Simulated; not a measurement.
2 distorted cells of N, built from the fcc lattice (four-atom cell). LAPW, all electrons; functional PBE; scalar relativity, no spin–orbit coupling, point nuclei. Brillouin zone: 3×3×3 Γ-centred, Fermi–Dirac smearing of 0.15 eV; a denser mesh would shift the values. In metals such a mesh can move stress, forces and moments by their own size. No spin polarisation.

Task: Rank the cells by free energy an atom on this mesh, lowest first.
A.
7.37 Å³ an atom
```yaml
crystal:
  lattice:
    - [2.98232, 0.01259, -0.01467]
    - [0.01259, 3.14818, -0.03642]
    - [-0.01467, -0.03642, 3.13988]
  atoms:
    - { symbol: N, position: [0.52104, 0.70631, 0.07897] }
    - { symbol: N, position: [0.68201, 0.37030, 0.58722] }
    - { symbol: N, position: [0.99697, 0.73433, 0.58879] }
    - { symbol: N, position: [0.02075, 0.25961, 0.09959] }
```
B.
6.75 Å³ an atom
```yaml
crystal:
  lattice:
    - [2.97998, 0.02202, -0.04539]
    - [0.02202, 3.03168, -0.06809]
    - [-0.04539, -0.06809, 2.99179]
  atoms:
    - { symbol: N, position: [0.39504, 0.35917, 0.53367] }
    - { symbol: N, position: [0.37052, 0.83408, 0.03859] }
    - { symbol: N, position: [0.87496, 0.31554, 0.02560] }
    - { symbol: N, position: [0.86130, 0.83087, 0.52196] }
```

Result: A (lowest), B (+0.62 eV an atom).

From the lowest up, pressure and r.m.s. force: 12.6 GPa, 3.89 eV/Å; 22.9 GPa, 0.54 eV/Å.
